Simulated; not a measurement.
**Formation energy of CoP2 in the CdI2-type structure**

The computed numbers are results of PBEsol, scalar-relativistic (collinear spin) in a plane-wave PAW code at 420 eV, 12×12×6 k-mesh, Gaussian smearing of 0.05 eV; PAW files: the program's generated set soft_2.

This is a trial structure made by placing the elements on a prototype's sites, so it needn't be the stable form.

Symmetry: P-3m1, No. 164, trigonal system. Conventional cell: a = 3.015 Å, b = 3.015 Å, c = 4.606 Å, α = 90.00°, β = 90.00°, γ = 120.00°. Around Co (site symmetry -3m) lie 6 P at 2.26 Å. Around P (site symmetry 3m) lie 3 Co at 2.26 Å and 3 P at 2.44 Å. (Neighbours are counted to 15 % beyond the shortest distance.)

The elements were computed in their standard states with the same datasets, cutoff and functional. Absolute energies hang on the potentials; compare differences alone.

Energy of the relaxed cell (3 atoms, smearing extrapolated to zero): -6573.831 eV. Elements, in eV/atom: Co -5092.993, P -740.037.

Problem. What is the formation energy?

Solution. [-6573.831 − (1 × -5092.993 + 2 × -740.037)] / 3 = -0.25 eV/atom, or -25 kJ per mole of atoms.

The value is for 0 K, without zero-point energy. A negative value shows stability against the elements alone, not against other compounds or structures.

With 27 valence electrons in the calculation's cell and no magnetic order, the bands, two electrons each, can't all be full or empty: band theory demands a metal. (Only strong correlation, outside this picture, could make a Mott insulator of it.)

The starting moments died out; a magnetic state reached from other starts isn't excluded.

Cost: the run behind this (3 atoms in its input, 3 SCF iterations) took 3.3 s (wall time) on 4 threads (processor not recorded). The program was a development build.
